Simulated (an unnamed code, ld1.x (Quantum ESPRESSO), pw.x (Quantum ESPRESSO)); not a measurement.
## What a changed setting does to a pw.x run (bcc Al)

Potential: ultrasoft, ld1.x (Quantum ESPRESSO) 7.5, PBE; core [Ne], reference 3s2 3p1; waves: 3s (bound): rcut 1.70, rcutus 1.90 bohr; 3s channel at 1 Ry: rcut 1.70, rcutus 1.90 bohr; 3p (bound): rcut 1.50, rcutus 1.85 bohr; 3p channel at 3.9 Ry: rcut 1.50, rcutus 1.85 bohr; 3d channel at 0.35 Ry: rc 1.95 bohr; local part: the d channel; core correction: none; augmentation: PSQ, radius 1.65 bohr.

The reference run (k-mesh 14³, cutoffs 40/320 Ry, Fermi–Dirac 0.01 Ry, mixing_beta 0.4, conv_thr 1e-9, no spin) gives 0.86 GPa at 16.945 Å³/atom, where all-electron LAPW gives 0.07 GPa. This run, with its own iteration cap, changes smearing to box, a wrong or extreme entry chosen on purpose.

```
&control
  calculation='scf', prefix='x', pseudo_dir='./', outdir='./tmp', tstress=.true., disk_io='none'
/
&system
  ibrav=0, nat=1, ntyp=1, ecutwfc=40, ecutrho=320, nbnd=8,
  occupations='smearing', smearing='box', degauss=0.01
/
&electrons
  conv_thr=1e-09, mixing_beta=0.4, electron_maxstep=70
/
ATOMIC_SPECIES
Al 1.0 Al.UPF
CELL_PARAMETERS angstrom
  -1.61805716 1.61805716 1.61805716
  1.61805716 -1.61805716 1.61805716
  1.61805716 1.61805716 -1.61805716
ATOMIC_POSITIONS crystal
Al 0.0000 0.0000 0.0000
K_POINTS automatic
14 14 14 0 0 0
```

```bash
pw.x < Al.scf.in > Al.scf.out
```

Problem. How does the run end?

Solution. It stops with "set_occupations: smearing box unknown".

```
Error in routine  set_occupations (1):
      smearing box unknown
```

Run time: one of the runs behind this took 0.95 s of wall time on one thread of Arm Neoverse V2. The host was shared with other jobs.
